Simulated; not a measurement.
Level of theory: DFT PBE, scalar-relativistic, plane waves, PAW. Settings: cutoff 420 eV, Γ-centred meshes spaced at most about 0.3 Å⁻¹, and about 0.25 Å⁻¹ or finer for metals (2π included), Gaussian smearing. No spin polarisation.

These are static total energies at zero pressure.

Question: Which of these relaxed structures of AlB3P4 is the lowest in energy?
1.

```cif
data_structure
_symmetry_space_group_name_H-M 'I-42m'
_symmetry_Int_Tables_number 121
_cell_length_a 4.8101
_cell_length_b 4.8101
_cell_length_c 9.5614
_cell_angle_alpha 90.000
_cell_angle_beta 90.000
_cell_angle_gamma 90.000
_cell_volume 221.23
loop_
_atom_site_label
_atom_site_type_symbol
_atom_site_symmetry_multiplicity
_atom_site_Wyckoff_symbol
_atom_site_fract_x
_atom_site_fract_y
_atom_site_fract_z
_atom_site_occupancy
Al1 Al 2 a 0.00000 0.00000 0.00000 1
B1 B 2 b 0.50000 0.50000 0.00000 1
B2 B 4 d 0.50000 0.00000 0.25000 1
P1 P 8 i 0.22275 0.22275 0.36544 1
```

2.

```cif
data_structure
_symmetry_space_group_name_H-M 'P-4m2'
_symmetry_Int_Tables_number 115
_cell_length_a 3.3453
_cell_length_b 3.3453
_cell_length_c 9.8375
_cell_angle_alpha 90.000
_cell_angle_beta 90.000
_cell_angle_gamma 90.000
_cell_volume 110.09
loop_
_atom_site_label
_atom_site_type_symbol
_atom_site_symmetry_multiplicity
_atom_site_Wyckoff_symbol
_atom_site_fract_x
_atom_site_fract_y
_atom_site_fract_z
_atom_site_occupancy
Al1 Al 1 b 0.50000 0.50000 0.00000 1
B1 B 2 e 0.00000 0.00000 0.72733 1
B2 B 1 c 0.50000 0.50000 0.50000 1
P1 P 2 g 0.50000 0.00000 0.16077 1
P2 P 2 g 0.00000 0.50000 0.38637 1
```

3.

```cif
data_structure
_symmetry_space_group_name_H-M 'P3m1'
_symmetry_Int_Tables_number 156
_cell_length_a 3.3375
_cell_length_b 3.3375
_cell_length_c 11.4063
_cell_angle_alpha 90.000
_cell_angle_beta 90.000
_cell_angle_gamma 120.000
_cell_volume 110.03
loop_
_atom_site_label
_atom_site_type_symbol
_atom_site_symmetry_multiplicity
_atom_site_Wyckoff_symbol
_atom_site_fract_x
_atom_site_fract_y
_atom_site_fract_z
_atom_site_occupancy
Al1 Al 1 b 0.33333 0.66667 0.50437 1
B1 B 1 b 0.33333 0.66667 0.00183 1
B2 B 1 c 0.66667 0.33333 0.23244 1
B3 B 1 c 0.66667 0.33333 0.76990 1
P1 P 1 b 0.33333 0.66667 0.17682 1
P2 P 1 b 0.33333 0.66667 0.71374 1
P3 P 1 c 0.66667 0.33333 0.40571 1
P4 P 1 c 0.66667 0.33333 0.94519 1
```

4.

```cif
data_structure
_symmetry_space_group_name_H-M 'P-43m'
_symmetry_Int_Tables_number 215
_cell_length_a 4.8152
_cell_length_b 4.8152
_cell_length_c 4.8152
_cell_angle_alpha 90.000
_cell_angle_beta 90.000
_cell_angle_gamma 90.000
_cell_volume 111.64
loop_
_atom_site_label
_atom_site_type_symbol
_atom_site_symmetry_multiplicity
_atom_site_Wyckoff_symbol
_atom_site_fract_x
_atom_site_fract_y
_atom_site_fract_z
_atom_site_occupancy
Al1 Al 1 a 0.00000 0.00000 0.00000 1
B1 B 3 c 0.00000 0.50000 0.50000 1
P1 P 4 e 0.26842 0.26842 0.73158 1
```

Answer: 2. The next of these, cell 1, lies 21 meV/atom higher. Forms: cell 2 P-4m2; cell 1 I-42m; cell 3 P3m1; cell 4 P-43m. Counting P atoms around Al and B (those within 1.25 times the shortest such distance or 1.15 times the sum of covalent radii): cell 2 has Al 4, B 4; cell 1 has Al 4, B 4; cell 3 has Al 4, B 4; cell 4 has Al 4, B 4. All come from invented guesses.

The k mesh leaves some 4 meV/atom of noise in the energy of each metallic cell. Cells relaxed within their symmetry can be saddle points. Some types were kept out of the candidates beforehand, so the set may lack a known form.
